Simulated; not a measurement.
A free-standing Janus 1T monolayer of PbBrI at its r2SCAN geometry, run in a plane-wave code at 2 levels of theory. No spin polarisation. The prototype was imposed, so other structures may be more stable.

The PBE0 input:
```yaml
crystal:
  lattice:
    - [4.5375102022, 0.0, 0.0]
    - [-2.2687551011, 3.929599105, 0.0]
    - [0.0, 0.0, 30.4969528048]
  atoms:
    - { symbol: Pb, position: [0.0, 0.0, 0.2986858992] }
    - { symbol: Br, position: [0.3333333333, 0.6666666667, 0.3508975419] }
    - { symbol: I, position: [0.6666666667, 0.3333333333, 0.2357509126] }
  periodic: [true, true, false]
kpoints:
  mp_grid: { grid: [6, 6, 1] }
  band_path:
    path:
      - [0.0, 0.0, 0.0]
      - [0.5, 0.0, 0.0]
      - [0.3333333333, 0.3333333333, 0.0]
      - [0.140625, 0.140625, 0.0]
      - [0.05, 0.0, 0.0]
    npoints: 1
hamiltonian:
  xc: pbe0
scf:
  occupations: { method: fixed }
  n_extra_bands: 4
output:
  forces: true
  stress: true
  eigenvalues: true
```

Main results, then, where recorded, the levels near the gap in eV from the Fermi energy (columns number the bands from 0), one row a point of the path (Γ, M, K, K–Γ (0.58), Γ–M (0.10)):
```
Crystal: 3 atoms, lattice volume = 543.779 Å³
Symmetry: 6 space group operations
Space group: P3m1 (ITA 156)
```
```
Basis set: ecut = 420 eV, 10691 PW (Γ)
k-points: 7 of 36 (time reversal used)
SCF 1 stopped early in 4 iterations: F = -22204.898795 eV  dr2 = 1.51e-4
Exchange kernel: α = 0.2500, full range, Wigner–Seitz truncation, v(0) = 24924.3099 eV·Å³, q-mesh 6×6×1
SCF 2 stopped early in 8 iterations: F = -22211.078617 eV  dr2 = 2.50e-6
hybrid outer 1: dexx = +1.200e-2 eV, tail = 3.24e-5 eV
SCF 3 converged in 5 iterations: F = -22211.078725 eV  dr2 = 2.35e-9
hybrid outer 2: dexx = +5.430e-7 eV, tail = 2.22e-8 eV, Δε = 3.51e-3 eV, ΔF = 1.46e-2 eV/Å
SCF 4 converged in 2 iterations: F = -22211.078725 eV  dr2 = 1.67e-10
hybrid outer 3: dexx = +3.150e-10 eV, tail = 3.86e-10 eV, Δε = 6.11e-5 eV, ΔF = 3.64e-4 eV/Å
Free energy (F): -22211.078725 eV
Fermi energy:    -7.677624 eV
--- Forces (eV/Å), atoms counted from 1 ---
  atom   1  Pb      0.00000      0.00000    -0.00962
  atom   2  Br      0.00000      0.00000    -0.02701
  atom   3  I       0.00000      0.00000      0.03669
--- 2D stress c σ (N/m, compression-positive) ---
        0.047617       0.000000       0.000000
        0.000000       0.047617       0.000000
        0.000000       0.000000       0.000000
  P = ½ c Tr σ = 0.0476 N/m
```
```tsv
band_16	band_17	band_18	band_19	band_20	band_21
-0.443	-0.443	-0.373	4.177	5.439	5.439
-0.942	-0.749	-0.499	5.020	6.164	6.339
-1.114	-0.912	-0.030	5.698	6.114	6.419
-1.010	-0.708	0.008	5.021	5.493	5.999
-0.581	-0.452	-0.261	4.253	5.405	5.466
```

With PBE0 the valence top lies at K–Γ (0.58 of the way from K) and the conduction bottom at Γ, 4.17 eV higher; the smallest vertical gap, at Γ–M (0.10 of the way from Γ), is 4.51 eV.

r2SCAN0. Against the first input these blocks differ (the band path and keys that only write files left aside):
```yaml
hamiltonian:
  xc: r2scan0
```

```
Basis set: ecut = 500 eV, 13821 PW (Γ)
k-points: 7 of 36 (time reversal used)
SCF 1 stopped early in 4 iterations: F = -22244.409465 eV  dr2 = 1.59e-4
Exchange kernel: α = 0.2500, full range, Wigner–Seitz truncation, v(0) = 24924.3099 eV·Å³, q-mesh 6×6×1
SCF 2 stopped early in 7 iterations: F = -22241.412205 eV  dr2 = 1.22e-6
hybrid outer 1: dexx = +5.676e-3 eV, tail = 2.16e-5 eV
SCF 3 converged in 5 iterations: F = -22241.412388 eV  dr2 = 1.05e-9
hybrid outer 2: dexx = +3.560e-7 eV, tail = 1.13e-8 eV, Δε = 2.52e-3 eV, ΔF = 1.24e-2 eV/Å
SCF 4 converged in 2 iterations: F = -22241.412388 eV  dr2 = 8.05e-11
hybrid outer 3: dexx = +1.455e-10 eV, tail = 2.07e-10 eV, Δε = 5.34e-5 eV, ΔF = 3.12e-4 eV/Å
Free energy (F): -22241.412388 eV
Fermi energy:    -7.890308 eV
--- Forces (eV/Å), atoms counted from 1 ---
  atom   1  Pb      0.00000      0.00000    -0.00934
  atom   2  Br      0.00000      0.00000    -0.07005
  atom   3  I       0.00000      0.00000      0.07942
--- 2D stress c σ (N/m, compression-positive) ---
       -0.160266       0.000000       0.000000
        0.000000      -0.160266       0.000000
        0.000000       0.000000       0.000000
  P = ½ c Tr σ = -0.1603 N/m
```
```tsv
band_16	band_17	band_18	band_19	band_20	band_21
-0.458	-0.458	-0.370	4.441	5.682	5.682
-0.972	-0.773	-0.506	5.281	6.423	6.611
-1.152	-0.940	-0.030	5.966	6.396	6.681
-1.043	-0.728	0.009	5.274	5.767	6.258
-0.595	-0.467	-0.260	4.516	5.652	5.709
```

The r2SCAN0 gap is indirect, 4.43 eV (K–Γ (0.58 of the way from K) to Γ), below the direct gap of 4.78 eV at Γ–M (0.10 of the way from Γ). The mean stress, -0.2 N/m, is small, and the program warns that its thresholds are loose for a hybrid's stress.

Totals of different functionals can't be compared.

Spin-orbit coupling is left out; in compounds of Pb, Bi, Tl or Hg it can lower a gap by up to about 1 eV, split its edges or invert the bands.

Wall time of the runs with 3 atoms in the input: PBE band structure, 6.5 s; PBE relaxation, 19 s; r2SCAN relaxation, 41 s; PBE0 single point, 5.8 min; r2SCAN0 single point, 7.2 min. They ran on 4 threads of Arm Neoverse V2. Launch command: `dft run input.yaml --threads 4 --pin off --max-ram 5529MiB --backend cpu --events-out ev --progress --plain --runs-dir out`. This isn't a like-for-like benchmark. The hosts were shared, and the program was a development build.
